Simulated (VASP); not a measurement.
From VASP inputs to the unnamed code: MgSe (strained zincblende)

INCAR

```
LWAVE = .FALSE.
NELM = 120
NSW = 0
ISIF = 2
LASPH = .TRUE.
ISMEAR = 0
EDIFF = 1E-7
PREC = Accurate
IBRION = -1
NBANDS = 11
LREAL = .FALSE.
LCHARG = .FALSE.
ALGO = Normal
SIGMA = 0.01
METAGGA = R2SCAN
ENCUT = 520
```

KPOINTS

```
KPOINTS created by Atomic Simulation Environment
0
Gamma
8 8 8
0 0 0
```

KPOINTS_OPT

```
special points
6
Reciprocal
0.0000000000 0.0000000000 0.0000000000 1
-0.5000000000 -0.5000000000 0.0000000000 1
-0.3750000000 -0.3750000000 0.2500000000 1
-0.3750000000 0.0000000000 0.3750000000 1
0.0000000000 0.0000000000 0.5000000000 1
-0.5000000000 -0.2500000000 0.2500000000 1
```

POSCAR

```
Mg Se
 1.0000000000000000
     0.0000000000000000    2.9438060713000000    2.9438060713000000
     2.9438060713000000    0.0000000000000000    2.9438060713000000
     2.9438060713000000    2.9438060713000000    0.0000000000000000
 Mg  Se
   1   1
Cartesian
  0.0000000000000000  0.0000000000000000  0.0000000000000000
  1.4719030356500000  1.4719030356500000  1.4719030356500000
```

VASP ran with the recommended PBE PAW datasets (8 valence electrons in the cell).

Question: Write an unnamed-code input for this cell and level of theory.

Answer: 

```yaml
crystal:
  lattice:
    - [0.0, 2.9438060713, 2.9438060713]
    - [2.9438060713, 0.0, 2.9438060713]
    - [2.9438060713, 2.9438060713, 0.0]
  atoms:
    - { symbol: Mg, position: [0.0, 0.0, 0.0] }
    - { symbol: Se, position: [0.25, 0.25, 0.25] }
kpoints:
  mp_grid: { grid: [8, 8, 8] }
  band_path:
    path:
      - [0.0, 0.0, 0.0]
      - [-0.5, -0.5, 0.0]
      - [-0.375, -0.375, 0.25]
      - [-0.375, 0.0, 0.375]
      - [0.0, 0.0, 0.5]
      - [-0.5, -0.25, 0.25]
    npoints: 1
hamiltonian:
  xc: r2scan
scf:
  occupations: { method: fixed }
  n_extra_bands: 4
output:
  forces: true
  stress: true
  eigenvalues: true
```

Other inputs would serve too.

```csv
,VASP,unnamed code
gap between bands v and c,3.46 eV,3.48 eV
least direct gap,3.46 eV,3.48 eV
pressure,1.4 GPa,1.6 GPa
```

Datasets and cutoffs are each program's own. VASP's cell holds 8 valence electrons and the unnamed code's 26. The unnamed code's stress includes a Pulay correction; VASP's doesn't.

Cost: the r2SCAN single point behind this (2 atoms in its input) took 33 s (wall time) on one MPI rank of Intel Xeon Platinum 8488C. The command was `mpirun -np 1 vasp_std`. The host was shared with other jobs.
